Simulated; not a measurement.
Structure search for Ga3BAs4

Method: DFT PBE, scalar-relativistic, plane waves, PAW. All cells share a 420 eV cutoff and Γ-centred k meshes spaced at most about 0.3 Å⁻¹ (2π included). No spin polarisation.

Formation energies are uncorrected and refer to the elements' standard structures at the same level.

Temperature and zero-point effects are left out. Larger cells and other orderings weren't all tried, so the list isn't exhaustive. Kohn–Sham gaps at this level usually fall short of measured ones. The reference form of As is held partly by dispersion forces, which this level lacks.

Invented guesses were relaxed alike, and ends that match in structure were merged. ΔE counts from the first row. Coordination counts As atoms around B and Ga (those within 1.25 times the shortest such distance or 1.15 times the sum of covalent radii). The ends were matched against large subsets of the Crystallography Open Database and the Materials Project, so a missing match doesn't prove that a structure is unreported.

```tsv
#	reached from	type and space group	atoms	Å³/atom	coordination	ΔE (meV/atom)	gap on mesh (eV)	in databases
1	Ga and B ordered on zinc blende sites	I-42m (No. 121)	8	20.8	Ga 4, B 4	0	0.66	no match
2	Ga and B ordered on zinc blende sites	P-43m (No. 215)	8	20.9	Ga 4, B 4	41	0.54	no match
3	Ga and B ordered on zinc blende sites	P-4m2 (No. 115)	8	21.0	Ga 4, B 4	64	0.36	no match
4	Ga and B ordered on zinc blende sites	Amm2 (No. 38)	8	21.1	Ga 4, B 4	69	0.07	no match
```

The lowest: Space group I-42m (No. 121), tetragonal, a = 5.517 Å, c = 10.951 Å. Around Ga on a site of symmetry -42m lie 4 As at 2.52 Å; around Ga on a site of symmetry -4 lie 4 As at 2.46 Å; B has 4 As at 2.13 Å; around As lie 1 B at 2.13 Å and 3 Ga at 2.46–2.52 Å. Its energy over the elements is −0.197 eV/atom. It lies below the elements, which doesn't yet make it stable against other compounds or structures. An observed structure of this formula, if there is one, may be missing.

```
Ga B As
1.0
    -2.75870    2.75870    5.47556
     2.75870   -2.75870    5.47556
     2.75870    2.75870   -5.47556
Ga B As
3 1 4
Cartesian
  0.0000 0.0000 0.0000
  2.7587 0.0000 2.7378
  0.0000 2.7587 2.7378
  0.0000 0.0000 5.4756
  1.2158 1.2158 4.2197
  1.5429 1.5429 -1.2559
  -1.2158 1.2158 6.7315
  1.2158 -1.2158 6.7315
```

The second: Space group P-43m (No. 215), cubic, a = 5.512 Å. Around Ga lie 4 As at 2.47 Å; B has 4 As at 2.17 Å; As has 1 B at 2.17 Å and 3 Ga at 2.47 Å. Counting As atoms around B and Ga, the first and the second both have Ga 4, B 4. Cells relaxed within their symmetry can be saddle points. Some structure types and database cells were kept out of the candidates from the start, so a known form may be missing.
